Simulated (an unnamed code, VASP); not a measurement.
# Cross-check of Al16H23ClO35 (hydroxylated alpha-Al2O3(0001) with 1 of its OH changed to Cl) between VASP and the unnamed code, part 2 of 2

One calculation is typed for both programs; each brings its own data sets. How far apart do they land? The structure shown is the end of the unnamed-code relaxation below. Other levels of theory on this material are compared in a session of their own.

VASP 6.6.1 and the unnamed code.

So far: Starting point; the unnamed code: relaxation, PBE with D3(BJ).

## Step 3: VASP: single point, PBE with D3(BJ)

Level of this step: PBE with D3(BJ); plane waves and PAW (Al, O, Cl, H) (VASP).

The same cell, functional, mesh and smearing now go to VASP, with its own data sets.

Lines of VASP's logs that name or quote its potential files are left out.

The input, INCAR:

```
SYSTEM = Al16H23ClO35
PREC = Accurate
ENCUT = 520
EDIFF = 1E-06
NELM = 120
ISMEAR = -1
SIGMA = 0.025
LREAL = Auto
ALGO = Normal
GGA = PE
IVDW = 12
NBANDS = 200
LORBIT = 11
LWAVE = .FALSE.
LCHARG = .FALSE.
ISIF = 2
LASPH = .TRUE.
GGA_COMPAT = .FALSE.
EFERMI = MIDGAP
NCORE = 2
```

The input, POSCAR:

```
Al16H23ClO35
1.0
    9.5800000000      0.0000000000      0.0000000000
   -4.7900000000      8.2965200000      0.0000000000
    0.0000000000      0.0000000000     22.3000000000
Al O Cl H
16 35 1 23
Direct
    0.0046600000      0.9996700000      0.1450600000
    0.3431400000      0.1726800000      0.2277800000
    0.1724300000      0.3344700000      0.1296000000
    0.1750400000      0.3339900000      0.2451500000
    0.0072000000      0.5040200000      0.1434100000
    0.3277900000      0.6687700000      0.2245100000
    0.1806800000      0.8417700000      0.1301000000
    0.1747100000      0.8392000000      0.2443000000
    0.5093000000      0.0047800000      0.1435100000
    0.8441400000      0.1725800000      0.2294600000
    0.6721900000      0.3389200000      0.1289500000
    0.6776200000      0.3337300000      0.2426100000
    0.5026900000      0.5041700000      0.1444600000
    0.8408500000      0.6697000000      0.2282600000
    0.6754600000      0.8400300000      0.1284000000
    0.6774100000      0.8397600000      0.2438000000
    0.1602700000      0.9971300000      0.0889700000
    0.0068400000      0.1599200000      0.0907500000
    0.3459300000      0.3509900000      0.0885200000
    0.5028600000      0.1747500000      0.2823800000
    0.3350900000      0.3203600000      0.2835500000
    0.1854500000      0.0118400000      0.2823600000
    0.0198500000      0.3386300000      0.1854700000
    0.1741100000      0.1805500000      0.1859600000
    0.3295100000      0.4949900000      0.1866800000
    0.1596300000      0.4936300000      0.0878200000
    0.0216800000      0.6704600000      0.0869200000
    0.3514200000      0.8535900000      0.0894800000
    0.3335500000      0.8196200000      0.2809700000
    0.1892100000      0.5116100000      0.2807800000
    0.0193300000      0.8363100000      0.1868100000
    0.1687200000      0.6802500000      0.1849300000
    0.3302600000      0.9941600000      0.1858900000
    0.6638400000      0.0001500000      0.0896100000
    0.5103600000      0.1652800000      0.0895900000
    0.8434000000      0.3540000000      0.0865200000
    0.0009400000      0.1758400000      0.2831100000
    0.8370400000      0.3244100000      0.2827100000
    0.6827300000      0.0118800000      0.2803500000
    0.5198000000      0.3380200000      0.1855100000
    0.6759500000      0.1835600000      0.1853000000
    0.8299300000      0.4957000000      0.1841400000
    0.6570700000      0.4980900000      0.0875200000
    0.5079300000      0.6672700000      0.0914000000
    0.8466500000      0.8477700000      0.0892100000
    0.0025600000      0.6740600000      0.2829500000
    0.8412600000      0.8289700000      0.2825300000
    0.6857900000      0.5054300000      0.2817900000
    0.5171700000      0.8316100000      0.1888800000
    0.6691100000      0.6790600000      0.1886800000
    0.8287900000      0.9908600000      0.1866300000
    0.5203900000      0.6791700000      0.3281000000
    0.1007200000      0.9521100000      0.0521400000
    0.0272200000      0.1362200000      0.0506200000
    0.3456300000      0.2483400000      0.0878900000
    0.4871800000      0.2139800000      0.3203100000
    0.4355800000      0.4228600000      0.2883500000
    0.2267700000      0.0377700000      0.3227100000
    0.1122600000      0.4521700000      0.0489000000
    0.0738300000      0.6651600000      0.0504100000
    0.3578200000      0.7547600000      0.0872000000
    0.4373200000      0.9198900000      0.2837900000
    0.2402300000      0.5427700000      0.3198800000
    0.7692300000      0.0985400000      0.0872600000
    0.5290700000      0.1315200000      0.0508900000
    0.8534500000      0.4100800000      0.0491900000
    0.0038300000      0.0752400000      0.2848300000
    0.9391300000      0.4260300000      0.2856700000
    0.7213100000      0.0375200000      0.3211600000
    0.5922200000      0.4557300000      0.0515200000
    0.5164100000      0.6479300000      0.0493900000
    0.8409700000      0.7428200000      0.0878000000
    0.9927800000      0.7085800000      0.3226600000
    0.7925000000      0.7819400000      0.3209500000
    0.7219200000      0.5162100000      0.3228100000
```

The input, KPOINTS:

```
Automatic mesh
0
Gamma
1 1 1
0 0 0
```

Potentials, in the order of the species: Al, O, Cl and H (PBE family, release 64).

The run is started by

```sh
$ mpirun -np 8 vasp_gam
```

Numbers of over 12 decimals in the logs are rounded to 6 here.

Log:

```text
[banner, memory and clock lines left out]
running    8 mpi-ranks, on    1 nodes
[...]
LDA part: xc-table for (Slater+PW92), standard interpolation
 POSCAR, INCAR and KPOINTS ok, starting setup
[...]
entering main loop
       N       E                     dE             d eps       ncg     rms          rms(c)
DAV:   1     0.272041626252E+04    0.27204E+04   -0.14697E+05   440   0.125E+03
DAV:   2    -0.135760660280E+03   -0.28562E+04   -0.27386E+04   512   0.316E+02
DAV:   3    -0.509152205515E+03   -0.37339E+03   -0.37155E+03   488   0.119E+02
DAV:   4    -0.518213151131E+03   -0.90609E+01   -0.90307E+01   488   0.215E+01
[...]
DAV:  26    -0.462741302158E+03   -0.89006E-05   -0.32259E-07   304   0.161E-03    0.444E-04
DAV:  27    -0.462741306817E+03   -0.46586E-05   -0.10137E-07   280   0.842E-04    0.253E-04
DAV:  28    -0.462741307664E+03   -0.84744E-06   -0.24950E-08   304   0.357E-04
   1 F= -.47127733E+03 E0= -.47127733E+03  d E =0.000000E+00
```

Parts of OUTCAR (step 3):

```text
  FREE ENERGIE OF THE ION-ELECTRON SYSTEM (eV)
  ---------------------------------------------------
  free  energy   TOTEN  =      -471.2773347750 eV

  energy  without entropy=     -471.2773347750  energy(sigma->0) =     -471.27733477
```

## Step 4: Comparison

Known differences besides the potentials themselves: the cutoff is 420 eV in the unnamed code and 520 eV in VASP (PREC = Accurate, projectors in real space). Total energies have different zeros and are not compared.

Both answers:

```
              quantity  unnamed  VASP  difference
gap on the k mesh (eV)   4.205  4.198      +0.007
```

Forces on 10 of the 75 atoms, those with the largest forces and the largest differences (eV/Å; atoms numbered as in POSCAR):

```
atom         unnamed x, y, z            VASP x, y, z
 Al5  -0.279, -0.178, -0.282  -0.273, -0.176, -0.264
 Al7  -0.239, -0.003, -0.368   -0.240, 0.016, -0.354
 Al9    0.014, 0.265, -0.084    0.007, 0.264, -0.087
Al13   0.287, -0.044, -0.047   0.274, -0.024, -0.041
Al15   0.246, -0.079, -0.032   0.226, -0.079, -0.039
 O28    0.151, -0.082, 0.104    0.102, -0.032, 0.135
 O34   -0.149, -0.170, 0.083   -0.189, -0.227, 0.116
 H56   -0.003, 0.006, -0.004    -0.042, 0.032, 0.116
 H60    -0.035, 0.013, 0.107    0.020, 0.005, -0.008
 H75   0.010, -0.003, -0.003     0.031, 0.011, 0.121
```

The forces differ by 48 meV/Å r.m.s., which is 63.8 % of the r.m.s. force of 0.076 eV/Å (both taken over all components). A gap on the mesh is an upper bound, since the band edges may lie between its points. Where the cell holds vacuum, a pressure given here is an average over it and none of the material.

## Step 5: Results

```
r.m.s. force difference (single point, PBE with D3(BJ)) : 48 meV/Å
```

**Reading.** The r.m.s. force difference is 48 meV/Å (single point, PBE with D3(BJ)), beyond the 12 meV/Å picked in this series as the mark of a large difference. What causes the difference of the single point, PBE with D3(BJ) pair stays open here. 8 further pairs of this series are not shown here. How closely two codes agree says nothing of how well the functional describes the real material.

[Lines on the potential files, build, host, timing and source positions are cut from VASP's logs without a mark.]

[Logs are printed without paths, hosts, clocks, repeated set-up lines and the standing remarks that a program may print on its own settings, such as how far it seeks lower states.]

[Hosts, paths, dates, database ids (printed as entryN), source tags and the programs' standing remarks are cut or masked in the printed files.]

[VASP runs that did not converge can be left out without a line of their own.]
